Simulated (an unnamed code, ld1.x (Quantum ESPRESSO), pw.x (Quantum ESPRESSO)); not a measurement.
## What a changed setting does to a pw.x run (sc Pt)

Potential: norm-conserving Troullier–Martins (Kleinman–Bylander form), ld1.x (Quantum ESPRESSO) 7.5, PBE; core [Xe] 4f14, reference 5d9 6s1 6p0; waves: 6s (bound): rc 2.00 bohr; 6p (bound, empty): rc 2.80 bohr; 5d (bound): rc 1.84 bohr; 5f channel at -0.2 Ry: rc 2.90 bohr; local part: all-electron potential smoothed inside 1.95 bohr (lloc = -2); core correction: Bessel-smoothed model core inside 2.00 bohr.

The reference run (k-mesh 12³, cutoffs 60/240 Ry, Fermi–Dirac 0.01 Ry, mixing_beta 0.4, conv_thr 1e-9, no spin) gives -2.23 GPa at 18.193 Å³/atom, where all-electron LAPW gives -0.80 GPa. This run, with its own iteration cap, changes smearing to box, a wrong or extreme entry chosen on purpose.

```
&control
  calculation='scf', prefix='x', pseudo_dir='./', outdir='./tmp', tstress=.true., disk_io='none'
/
&system
  ibrav=0, nat=1, ntyp=1, ecutwfc=60, ecutrho=240, nbnd=12,
  occupations='smearing', smearing='box', degauss=0.01
/
&electrons
  conv_thr=1e-09, mixing_beta=0.4, electron_maxstep=70
/
ATOMIC_SPECIES
Pt 1.0 Pt.UPF
CELL_PARAMETERS angstrom
  2.63007484 0.00000000 0.00000000
  0.00000000 2.63007484 0.00000000
  0.00000000 0.00000000 2.63007484
ATOMIC_POSITIONS crystal
Pt 0.0000 0.0000 0.0000
K_POINTS automatic
12 12 12 0 0 0
```

```bash
pw.x < Pt.scf.in > Pt.scf.out
```

Problem. How does the run end?

Solution. It stops with "set_occupations: smearing box unknown".

```
Error in routine  set_occupations (1):
      smearing box unknown
```

One of the runs behind this took 2.1 s of wall time on one thread of Arm Neoverse V1. The host was shared with other jobs, which can slow a run.
